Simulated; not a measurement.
Rb₃Sb, BiF3 type, relaxed with r2SCAN. Around Rb lie 4 Rb at 3.83 Å and 4 Sb at 3.83 Å; around Rb lie 8 Rb at 3.83 Å and 6 Sb at 4.42 Å; around Sb lie 14 Rb at 3.83–4.42 Å.

Space group Fm-3m (No. 225). a = 8.836 Å, b = 8.836 Å, c = 8.836 Å, α = 90.00°, β = 90.00°, γ = 90.00°

| atom | site | symmetry | x | y | z |
| --- | --- | --- | --- | --- | --- |
| Rb | 8c | -43m | 0.2500 | 0.7500 | 0.7500 |
| Rb | 4b | m-3m | 0.5000 | 0.0000 | 0.0000 |
| Sb | 4a | m-3m | 0.0000 | 0.0000 | 0.0000 |

The questions ask for values computed with a PAW code on this geometry. The cell comes from a prototype generator: it can be a known phase or a hypothetical one. No magnetic order is allowed.

Problem. What gap does PBE give, and where are the band edges?

Solution. PBE gives an indirect gap of 0.53 eV, from X to Γ; the least direct gap is 0.70 eV at Γ.

Problem. How does the gap change from PBE to PBE+SOC (6×6×6)?

Solution. PBE+SOC gives an indirect gap of 0.41 eV, from X to Γ; the least direct gap is 0.56 eV at Γ. The gap differs by -0.12 eV from PBE's.

Problem. What does r2SCAN give for the gap (6×6×6 mesh)?

Solution. The r2SCAN gap is indirect, 1.05 eV (X to Γ), below the direct gap of 1.21 eV at Γ. The gap differs by +0.52 eV from PBE's.

Problem. What does DDH-PBE0 give for the gap (4×4×4 mesh)?

Solution. The DDH-PBE0 gap is indirect, 1.14 eV (X to Γ), below the direct gap of 1.29 eV at Γ. The share of exact exchange is 0.134. The gap differs by +0.61 eV from PBE's.

Problem. Roughly how does the cost of the DDH-PBE0 run (4×4×4) compare with r2SCAN's (6×6×6)?

Solution. About 26 times as much (5 core-minutes against 12 core-seconds, on 2 threads of Arm Neoverse V1, on a shared host).

Problem. What are ε∞ and the Born charges with r2SCAN?

Solution. ε∞: 6.01 in all directions. Born charges, averaged over directions: Rb +0.80 to +1.26, Sb -2.87 e.

Only the levels marked +SOC include spin-orbit coupling.

The meshes of the hybrids are coarse, so their gaps aren't converged to the digits shown.
